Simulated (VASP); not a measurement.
# GdO: spin-polarised run without U

GdO, F-43m (no. 216), 4 atoms in the cell. PBE; PAW potentials Gd, O (PBE set).

Form of DFT+U: none; U: none; Moments started: antiparallel.

## Input

INCAR:
```
SYSTEM = GdO
ALGO = Normal
AMIX = 0.2
AMIX_MAG = 0.8
BMIX = 1E-4
BMIX_MAG = 1E-4
EDIFF = 1E-6
ENCUT = 520
GGA = PE
ISIF = 2
ISMEAR = 0
ISPIN = 2
LASPH = .True.
LCHARG = .False.
LMAXMIX = 6
LORBIT = 11
LREAL = .False.
LWAVE = .False.
MAGMOM = 8 -8 0 0
NELM = 200
PREC = Accurate
SIGMA = 0.05
```

KPOINTS:
```
k-points
0
Gamma
  6 6 4
```

POSCAR:
```
GdO
1.0
    0.0000000000      2.7000000000      2.7000000000
    0.0000000000     -2.7000000000      2.7000000000
    5.4000000000      0.0000000000      0.0000000000
Gd O
2 2
Direct
    0.0000000000      0.0000000000      0.0000000000
    0.5000000000      0.5000000000      0.5000000000
    0.5000000000      0.0000000000      0.7500000000
    0.0000000000      0.5000000000      0.2500000000
```

Commands:
```
cat potpaw_PBE.64/Gd/POTCAR potpaw_PBE.64/O/POTCAR > POTCAR
mpirun -np 4 vasp_std > vasp.out
```

## Result

- Gap (eV): 0.00
- Largest site moment (muB): 6.63

The moments started antiparallel.

Limits: The cell is the same for all forms and was relaxed for none; one set of starting moments was run, so another spin state or magnetic order may lie lower; functionals without U often close the gap of such magnetic crystals.

VASP 6.6.1 took 77 s on 4 cores (Intel Xeon 6975P-C (Granite Rapids)), a shared host.
